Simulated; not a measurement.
Input file of a DFT run on RbLaS2 with the program:

```yaml
crystal:
  lattice:
    - [2.1640144207, 1.2493943083, 7.6828650732]
    - [-2.1640144207, 1.2493943083, 7.6828650732]
    - [0.0, -2.4987886166, 7.6828650732]
  atoms:
    - { symbol: Rb, position: [0.5, 0.5, 0.5] }
    - { symbol: La, position: [0.0, 0.0, 0.0] }
    - { symbol: S, position: [0.2675134785, 0.2675134785, 0.2675134785] }
    - { symbol: S, position: [0.7324865215, 0.7324865215, 0.7324865215] }
basis:
  ecutwfc: 420
  ecutrho_ratio: 4
kpoints:
  mp_grid: { grid: [10, 10, 10] }
  band_path:
    path:
      - [[0.0, 0.0, 0.0], [0.5, 0.5, 0.5], [0.81570297, 0.18429703, 0.5]]
      - [[0.5, -0.18429703, 0.18429703], [0.5, 0.0, 0.0], [0.0, 0.0, 0.0], [0.34214852, -0.34214852, 0.0]]
      - [[0.65785148, 0.0, 0.34214852], [0.5, 0.0, 0.5], [0.0, 0.0, 0.0]]
    npoints: 14
hamiltonian:
  xc: pbe
scf:
  occupations: { method: gaussian, width: 0.05 }
  n_extra_bands: 16
output:
  forces: true
  stress: true
  eigenvalues: true
  populations: true
  hubbard: { sites: [{ species: La, l: f }] }
  dos: { projected: true, de: 0.02, nscf_kmesh: { grid: [15, 15, 15] } }
  bader: true
  write_density: true
  write_potential: true
  elf: true
  volumetric_format: npy
```

Launched as:
```sh
dft run input.yaml --threads 2 --pin off --max-ram 2662MiB --backend cpu --events-out ev --progress --plain --runs-dir out
```

The start was a prototype's sites filled with these elements; the Crystallography Open Database holds the compound in this structure.

Task: Before reading the output: what should come out?

Result: Pressure 0.0 GPa, gap on the mesh 2.68 eV (PBE, scalar-relativistic).

What the program printed, in part:

```
La: projections on atomic orbitals take those of the free atom [Kr 4d10] 4f0 5s2 5p6 5d1 6s2, of charge +0.00 (hamiltonian.pseudopotentials.projection_atoms); the dataset's partial waves leave at most 1.9e-5 of an orbital's norm unspanned inside its sphere
scf.n_extra_bands = 16 over 16 filled bands (N_el = 32.0): the run solves 32 bands
Pseudopotentials: kind: paw
Pseudopotential: Rb, paw, valence charge 9, recommended cutoff 420 eV (normal), Rb.paw
Pseudopotential: La, paw, valence charge 11, recommended cutoff 420 eV (normal), La.paw
Pseudopotential: S, paw, valence charge 6, recommended cutoff 420 eV (normal), S.paw
Crystal: 4 atoms, lattice volume = 124.633 Å³
Basis set: ecut = 420 eV, 2431 PW (Γ), FFT grids on a1−a2, a2, −a2+a3, exchange–correlation on 60×120×60 points (8 copies of the dense FFT grid, shifted against one another)
Bands: 32, of which v1, the nominal top of the filled ones, is band 16 counted from 1 (15 counted from 0)
Symmetry: 12 space group operations
Space group: R-3m (ITA 166), of the structure as read, at distance tolerance 5.0e-5 Å
k-points: 116 of 1000
Initial density: superposition of atomic densities (neutral atoms: chi_scale 0, normalization atom), corrected by the library's trained network
Initial wavefunctions: pseudopotential atomic-orbital guess
Functional: x = pbe(κ = 0.804, μ = 0.21951), c = pbe(β = 0.06672)
```

SCF trace (energy estimate counted from the last row):
```
iteration   ΔE (eV)  density residual (eV)
        1  -4.6e-04                3.75e-4
        2   6.8e-05                1.66e-4
        3  -5.8e-05                1.00e-4
        4  -4.1e-05                5.55e-6
        5     0.000                5.17e-7
        6     0.000                1.85e-8
```

```
SCF 1 converged in 6 iterations: F = -11329.196803 eV  dr2 = 1.85e-8
NSCF: frozen V_eff on 101 k-points
NSCF: frozen V_eff on 344 k-points
SCF converged after 6 iterations
Free energy (F): -11329.196803 eV
E sigma→0 (E₀):  -11329.196803 eV
Fermi energy:    6.414580 eV
--- Per-component energies (eV) ---
  E_band       = -148.321569
  E_kinetic    = 598.257628
  E_local      = -1241.302080  (includes V_loc(G=0)·N_el)
  E_nonlocal   = 326.383067
  E_hartree    = 370.478389
  E_xc         = -465.527220
  E_vxc        = -461.012821  (∫ρ·V_xc dr)
  E_paw        = -9235.917715  (= ΣΔE_a)
  E_vpaw       = -111.605405  (= ΣTr[D̂ρ^β])
  E_aug_tail   = 0.000002  (compensation charges beyond the density's cutoff)
  E_ewald      = -1681.568874
  E_smearing   =  0.000000  (= −TS)
--- Forces (eV/Å), atoms counted from 1 ---
  atom   1  Rb     0.00000000     0.00000000     0.00000000
  atom   2  La     0.00000000     0.00000000     0.00000000
  atom   3  S      0.00000000     0.00000000    -0.00036729
  atom   4  S      0.00000000     0.00000000     0.00036729
--- Stress (GPa, compression-positive) ---
       -0.008438       0.000000       0.000000
        0.000000      -0.008438       0.000000
        0.000000       0.000000      -0.007434
  P = ⅓ Tr σ = -0.0081 GPa (-0.081 kbar)
--- Band table (eV; the first three rows and the last of 116) ---
  k-point 0: bands = ["-25.8781", "-20.4496", "-9.8891", "-9.4545", "-9.4545", "-5.4663", "-5.1712", "-4.4684", "-4.4684", "-3.9835", "3.0133", "3.7096", "3.7096", "4.8958", "5.0768", "5.0768", "8.6859", "8.8342", "8.8668", "8.8668", "8.8725", "8.8725", "9.0662", "9.2790", "9.2944", "9.2944", "9.2996", "10.9128", "10.9128", "11.4235", "11.5966", "12.9950"]
  k-point 1: bands = ["-25.8754", "-20.4474", "-9.8699", "-9.5191", "-9.4636", "-5.4064", "-5.1689", "-4.4795", "-4.4761", "-4.0337", "3.1204", "3.7097", "3.7541", "4.8115", "4.9254", "5.0182", "8.5358", "8.8160", "8.8383", "8.8892", "8.9273", "9.0600", "9.1135", "9.1535", "9.2245", "9.4246", "9.6428", "10.7945", "10.9810", "11.5728", "11.8663", "12.9350"]
  k-point 2: bands = ["-25.8683", "-20.4419", "-9.8219", "-9.6740", "-9.4875", "-5.2823", "-5.1758", "-4.4959", "-4.4865", "-4.1449", "3.3441", "3.7355", "3.8604", "4.3059", "4.8919", "4.9749", "8.3655", "8.7721", "8.8079", "8.8931", "8.9245", "9.0318", "9.0665", "9.1365", "9.5776", "9.8033", "10.0797", "10.8849", "11.1823", "11.3974", "12.4401", "13.1944"]
  k-point 115: bands = ["-25.8781", "-20.4496", "-9.8846", "-9.4545", "-9.4545", "-5.7209", "-4.7022", "-4.4686", "-4.4686", "-4.2152", "3.4096", "3.7543", "3.7543", "4.2547", "4.9873", "4.9873", "8.5789", "8.8608", "8.8608", "8.9453", "8.9453", "9.0662", "9.0991", "9.2562", "9.2562", "9.2796", "10.1155", "10.9003", "11.2502", "11.5312", "11.5312", "12.4246"]
--- Löwdin populations: 4 sites ---
  site symbol       q [e]
     0     Rb      8.2593
     1     La     10.4053
     2      S      6.6166
     3      S      6.6166
--- Bader charges: 4 sites ---
  site symbol  charge [e]  shift [e]
     0     Rb      0.7873     0.0000
     1     La      1.8516     0.0000
     2      S     -1.3195     0.0000
     3      S     -1.3195     0.0000
  estimated error of the sums over rays = 5.0e-4 e
--- Occupation matrices: 1 shell (Löwdin-built; ε = 2.00e-2, provisional) ---
  La1 f_4F -      Tr n = 0.1262  λ = 0.001 0.010 0.010 0.013 0.027 0.027 0.039
```

It ran for 55 s on 2 threads of Arm Neoverse V1, with other jobs on the host, peak memory 0.99 GiB.

Kohn–Sham gaps of semilocal functionals lie under measured ones, often by a third or more. These numbers lack spin–orbit coupling.
